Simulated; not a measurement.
# Ti: energy change per atom and pressure against volume scale

Plane-wave DFT, scalar-relativistic PAW made under PBE with cores redone for the functional, no dispersion; the given relaxed cell is scaled uniformly, energy at zero smearing counts from the unscaled cell, pressure at the given Fermi-Dirac smearing is positive in compression. The results are calculated, by an electronic-structure code.

The cell before it is scaled or strained (space group P6/mmm, No. 191):
```
CELL_PARAMETERS angstrom
4.62870 0.00000 0.00000
-2.31440 4.00860 0.00000
0.00000 0.00000 2.85680
ATOMIC_POSITIONS crystal
Ti 0.00000 0.00000 0.00000
Ti 0.33333 0.66667 0.50000
Ti 0.66667 0.33333 0.50000
```

Settings of every row: spin polarised no; functional RPBE; wave cutoff 420 eV; smearing width 0.1 eV; k mesh 9x9x12.

Atom starting moment: 0 on all atoms.

Limits: the cell comes from a prototype or a list of computed structures and needn't be the stable phase.

| row | volume scale | V (Å³/atom) | energy change per atom (meV) | pressure (GPa) |
| --- | --- | --- | --- | --- |
| 1 | 0.88 | 15.549 | 98.87 | 16.83 |
| 2 | 0.92 | 16.255 | 40.42 | 10.15 |
| 3 | 0.96 | 16.962 | 9 | 4.6 |
| 4 | 1.04 | 18.376 | ? | ? |
| 5 | 1.08 | 19.082 | 34.7 | -6.97 |
| 6 | 1.12 | 19.789 | 72.56 | -9.59 |

Question: what energy change per atom and pressure should row 4 give?

Worked fit of energy change per atom. Take u = (V_r/V)^(2/3) − 1 with V_r = 16.962 Å³ an atom, which is twice the finite (Eulerian) strain; such expansions in the strain, on which the Birch-Murnaghan equation of state is built, carry the rest volume and the bulk modulus. The shown rows have u = 0.0597, 0.02879, 0, -0.07551, -0.09766. Least squares give energy change per atom = 8.977 + 689.9 × u + 13706.5 × u² meV; a straight line predicts inner rows, each left out in turn, worse (root mean square 36 against 0.39 meV). The rows lie off it by -0.15, 0.22, 0.02, -0.33, 0.23 (root mean square 0.22 meV). The withheld row has u = -0.05198, so the fit gives 8.977 + 689.9 × (-0.05198) + 13706.5 × (-0.05198)² = 10.15 meV.

The calculation gave 9.62 meV. The fit lies 0.53 meV (5.5 % of the value, 0.59 % of the column's range) above it; its largest miss of a shown row is 0.33 meV.

Worked fit of pressure. Take u = (V_r/V)^(2/3) − 1 with V_r = 16.962 Å³ an atom, which is twice the finite (Eulerian) strain; such expansions in the strain, on which the Birch-Murnaghan equation of state is built, carry the rest volume and the bulk modulus. The shown rows have u = 0.0597, 0.02879, 0, -0.07551, -0.09766. Least squares give pressure = 4.604 + 182.1 × u + 377.9 × u² GPa; a straight line predicts inner rows, each left out in turn, worse (root mean square 0.99 against 0.024 GPa). The rows lie off it by 0.01, -0.01, 0.00, 0.02, -0.01. The pressure vanishes at u = -0.0268, or V = 17.67 Å³ an atom, and there the bulk modulus at fixed shape and fractions is B = −V dP/dV = (2/3)(1 + u) dP/du = 105 GPa. Letting shape and atoms relax would as a rule lower it, by much in layered, chain or molecular crystals. The withheld row has u = -0.05198, so the fit gives 4.604 + 182.1 × (-0.05198) + 377.9 × (-0.05198)² = -3.84 GPa.

The calculation gave -3.82 GPa. The fit lies 0.02 GPa (0.076 % of the column's range) below it; its largest miss of a shown row is 0.02 GPa.

Time and hardware: 7 timed runs behind this (RPBE equation of state; inputs of 3 atoms) took 1.9 to 3.2 s of wall time each (median 2.1 s), on 2 threads of Arm Neoverse V2. The hosts were shared with other jobs. The program was a development build.
